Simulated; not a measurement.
Method: DFT PBE, scalar-relativistic, plane waves, PAW, and for the lanthanide a 4f-in-core norm-conserving potential. Settings: cutoff 690 eV, Γ-centred meshes spaced at most about 0.3 Å⁻¹, and about 0.25 Å⁻¹ or finer for metals (2π included), Gaussian smearing. No spin polarisation in the final relaxations.

All energies are static (0 K, no zero-point motion). All come from trial cells, and lower structures may exist.

Question: Order these relaxed structures of NaTbC by energy, lowest first, with the energy over the lowest of them.
1.

Space group P-6m2 (No. 187). a = 3.993 Å, b = 3.993 Å, c = 5.414 Å, α = 90.00°, β = 90.00°, γ = 120.00°
```tsv
atom	site	symmetry	x	y	z
Na	1a	-6m2	0.0000	0.0000	0.0000
Tb	1f	-6m2	0.6667	0.3333	0.5000
C	1d	-6m2	0.3333	0.6667	0.5000
```

2.

Space group P6_3/mmc (No. 194). a = 4.475 Å, b = 4.475 Å, c = 5.516 Å, α = 90.00°, β = 90.00°, γ = 120.00°
```json
{"atom": "Na", "site": "2a", "symmetry": "-3m.", "x": "0.0000", "y": "0.0000", "z": "0.5000"}
{"atom": "Tb", "site": "2c", "symmetry": "-6m2", "x": "0.6667", "y": "0.3333", "z": "0.7500"}
{"atom": "C", "site": "2d", "symmetry": "-6m2", "x": "0.6667", "y": "0.3333", "z": "0.2500"}
```

3.

Space group P4mm (No. 99). a = 3.331 Å, b = 3.331 Å, c = 6.839 Å, α = 90.00°, β = 90.00°, γ = 90.00°
| atom | site | symmetry | x | y | z |
| --- | --- | --- | --- | --- | --- |
| Na | 1a | 4mm | 0.0000 | 0.0000 | 0.2690 |
| Tb | 1a | 4mm | 0.0000 | 0.0000 | 0.8192 |
| C | 1b | 4mm | 0.5000 | 0.5000 | 0.9078 |

4.

Space group P6_3/mmc (No. 194). a = 4.114 Å, b = 4.114 Å, c = 6.776 Å, α = 90.00°, β = 90.00°, γ = 120.00°
```tsv
atom	site	symmetry	x	y	z
Na	2d	-6m2	0.3333	0.6667	0.7500
Tb	2a	-3m.	0.0000	0.0000	0.0000
C	2c	-6m2	0.3333	0.6667	0.2500
```

Answer: 2 (0 meV/atom), 1 (201 meV/atom), 3 (212 meV/atom), 4 (375 meV/atom). Forms: 2 P6_3/mmc; 1 P-6m2; 3 P4mm; 4 P6_3/mmc. Counting C atoms around Na and Tb (those within 1.25 times the shortest such distance or 1.15 times the sum of covalent radii; the shortest distance is added where it is long for a bond): cell 2 has Na 6 from 2.9 Å, Tb 5; cell 1 has Na 6 from 3.6 Å, Tb 3; cell 3 has Na 4 from 3.4 Å, Tb 4; cell 4 has Na 3, Tb 6. Even the lowest lies +0.34 eV/atom against the elements.

The k mesh leaves some 4 meV/atom of noise in the energy of each metallic cell. Cells relaxed within their symmetry can be saddle points. Some structure types and database cells were kept out of the candidates from the start, so a known form may be missing.

The lanthanide is trivalent by construction, without f bands, f moments or other valences. The reference runs of the other elements, and any phases without the lanthanide, used 420 eV, which shifts energies against them by under 10 meV/atom. The lanthanide's reference is the lowest of its hcp, dhcp and fcc cells.

Run times: 4 of the runs behind this (PBE cell relaxation; inputs of 3 to 6 atoms) took 56 s to 5 min of wall time each, on one thread of Arm Neoverse V1. Launch command: `dft run input.yaml --threads 1 --pin off --max-ram 2560MiB --backend cpu --events-out ev --progress --plain --runs-dir out`. The hosts were shared, and the program was a development build.
